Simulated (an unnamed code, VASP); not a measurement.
## Two plane-wave programs on AlN

```
Al N
1.0
     3.05901    0.00000    0.00000
    -1.52950    2.64918    0.00000
     0.00000    0.00000   28.00000
Al N
1 1
Cartesian
  0.0000 1.7661 14.0000
  1.5295 0.8831 14.0000
```

Change from the starting cell: biaxial strain -0.020, atoms relaxed.

Alike in both runs: task relaxation of the atoms; functional PBE; dispersion D3(BJ); k mesh 9 × 9 × 1; occupations gaussian, width 0.02 eV; no spin polarisation.

```csv
,VASP,unnamed code
version,VASP 6.6.1,unnamed code
potentials or method,"VASP PAW PBE potentials, release 64 (Al, N)","scalar-relativistic, plane waves, PAW"
plane-wave cutoff (eV),520,420
valence electrons in the cell,8,8
```

```tsv
	VASP	unnamed code	unnamed code less VASP
gap on the k mesh at the Fermi level, each at its own relaxed structure (eV)	3.08	3.08	0.000
```

The unnamed code warned: «stress_scf_threshold_loose».

Caveats: the relaxation stopped at its first step, so nothing moved.
